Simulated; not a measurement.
All numbers below come from an electronic-structure code, DFT PBE, scalar-relativistic, plane waves, PAW. All cells share a 420 eV cutoff and Γ-centred k meshes spaced at most about 0.3 Å⁻¹ (about 0.25 or finer for metals, 2π included). Spin is collinear in cells that carry moments; the others ran without spin or lost their moments.

These are static total energies at zero pressure.

Question: Order these relaxed structures of TaGe₃Ru by energy, lowest first, with the energy over the lowest of them.
A. (no moments) Space group Pm-3m (No. 221), cubic, a = 4.693 Å. Ta is surrounded by 12 Ge at 3.32 Å; Ge has 2 Ru at 2.35 Å, 4 Ta at 3.32 Å and 8 Ge at 3.32 Å; around Ru lie 6 Ge at 2.35 Å.
B. (no moments) Space group P6/mmm (No. 191), hexagonal, a = 5.403 Å, c = 4.731 Å. Around Ta lie 2 Ru at 2.37 Å and 12 Ge at 3.59 Å; Ge has 2 Ru at 2.70 Å and 4 Ge at 2.70 Å; Ru has 2 Ta at 2.37 Å and 6 Ge at 2.70 Å.
C. (no moments) Space group P4mm (No. 99), tetragonal, a = 3.683 Å, c = 6.897 Å. Around Ta lie 8 Ge at 2.71–2.77 Å; Ge on a site of symmetry 2mm has 2 Ru at 2.45 Å, 4 Ge at 2.60 Å and 2 Ta at 2.77 Å; Ge on a site of symmetry 4mm has 1 Ru at 2.44 Å and 4 Ta at 2.71 Å; Ru is surrounded by 5 Ge at 2.44–2.45 Å.
D. (parallel moments up to 0.5 μB) Space group P4/mmm (No. 123), tetragonal, a = 3.483 Å, c = 7.679 Å. Around Ta lie 4 Ge at 2.46 Å; around Ge on a site of symmetry 4mm lie 2 Ge at 2.56 Å and 4 Ru at 2.78 Å; around Ge on a site of symmetry 4/mmm lie 4 Ta at 2.46 Å and 2 Ge at 2.56 Å; Ru has 8 Ge at 2.78 Å.

Answer: C (0 meV/atom), D (384 meV/atom), A (810 meV/atom), B (888 meV/atom). Forms: C P4mm; D P4/mmm; A antiperovskite type, Pm-3m; B P6/mmm. Counting Ge atoms around Ru and Ta (those within 1.25 times the shortest such distance or 1.15 times the sum of covalent radii; the shortest distance is added where it exceeds 1.18 times the sum of covalent radii): C has Ta 8, Ru 5; D has Ta 4, Ru 8; A has Ta 12, Ru 6; B has Ta 12 from 3.6 Å, Ru 6. C holds Ge–Ge nets (shortest 2.60 Å); D holds Ge–Ge chains (shortest 2.56 Å) (bonds between like non-metal atoms; other contacts aren't counted). All come from invented guesses. Even the lowest of the cells shown lies +0.19 eV/atom against the elements.

Spin–orbit coupling, which can matter for Ta, is left out. Another magnetic order may lie lower. Cells relaxed within their symmetry can be saddle points. Some candidate types were left out of the draw beforehand, so a known form may be missing.
